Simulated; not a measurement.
# What a trial cell of CdO2 relaxes into

These are results of DFT PBE, scalar-relativistic, plane waves, PAW, not measurements. Cutoff 420 eV, Γ-centred k mesh, Gaussian smearing, no spin polarisation in the final step.

The start puts CdO2 on the 2H molybdenite structure type (P6_3/mmc, No. 194), with Cd in place of Mo, O in place of S, at a guessed volume.

```yaml
crystal:
  lattice:
    - [2.83294, 0.00000, 0.00000]
    - [-1.41647, 2.45340, 0.00000]
    - [0.00000, 0.00000, 11.01897]
  atoms:
    - { symbol: Cd, position: [0.33333, 0.66667, 0.25000] }
    - { symbol: Cd, position: [0.66667, 0.33333, 0.75000] }
    - { symbol: O, position: [0.33333, 0.66667, 0.62750] }
    - { symbol: O, position: [0.66667, 0.33333, 0.12750] }
    - { symbol: O, position: [0.33333, 0.66667, 0.87250] }
    - { symbol: O, position: [0.66667, 0.33333, 0.37250] }
```

Steps on the 9×9×2 mesh (6 atoms). 12 of 23 steps are shown, and the free energy counts from the last. Trial steps that were taken back and renewals of the plane-wave basis can be among the rows.

| step | ΔF (meV/atom) | V (Å³/atom) | P (GPa) | largest force component (eV/Å) |
| --- | --- | --- | --- | --- |
| 1 | 884.0 | 12.76 | 27.55 | 0.945 |
| 3 | 590.6 | 15.02 | 2.57 | 0.248 |
| 5 | 516.4 | 14.88 | -1.97 | 0.150 |
| 7 | 461.1 | 13.74 | 0.11 | 0.058 |
| 9 | 411.7 | 12.78 | 1.69 | 0.363 |
| 11 | 406.3 | 13.21 | -4.61 | 0.688 |
| 13 | 383.5 | 13.76 | 0.84 | 0.007 |
| 15 | 383.9 | 13.96 | 0.00 | 0.000 |
| 17 | 48.1 | 14.93 | 7.76 | 0.043 |
| 19 | 26.3 | 16.17 | -2.02 | 0.568 |
| 21 | 0.9 | 16.16 | 0.96 | 0.003 |
| 23 | 0.0 | 16.19 | -0.06 | 0.007 |

A final relaxation ran on a 12×12×6 mesh. The relaxed crystal, P6_3/mmc (No. 194):

Space group P6_3/mmc (No. 194). a = 3.735 Å, b = 3.735 Å, c = 8.036 Å, α = 90.00°, β = 90.00°, γ = 120.00°
```
atom site symmetry x y z
  Cd    2c      -6m2  0.3333  0.6667  0.2500
   O    4f       3m.  0.3333  0.6667  0.6492
```

```yaml
Volume_per_atom: 16.2 Å³
Density: 4.9 g/cm³
Energy_over_the_elements: -0.149 eV/atom
Gap_on_the_12×12×6_mesh: 0.51 eV
```

Formation energies are uncorrected and refer to the elements' standard structures at the same level (O₂ as a molecule).

The final run used a 12×12×6 mesh on its 6-atom cell and 0.02 eV smearing. Weakly bound directions are ill-defined at this level, which has no dispersion term.

A structure relaxed within its symmetry needn't be a true minimum.

Time and hardware: 5 timed runs behind this (inputs of 2 to 6 atoms) took 11 s to 5.9 min of wall time each (median 39 s), on one thread (processor not recorded). Of these: PBE single point, 21 s; PBE cell relaxation (2 runs), 82 s to 5.9 min each. Launch command of the longest: `dft run input.yaml --threads 1 --pin off --max-ram 2560MiB --backend cpu --events-out ev --progress --plain --runs-dir out`. The times give a sense of scale, and aren't a controlled comparison. The program was a development build.
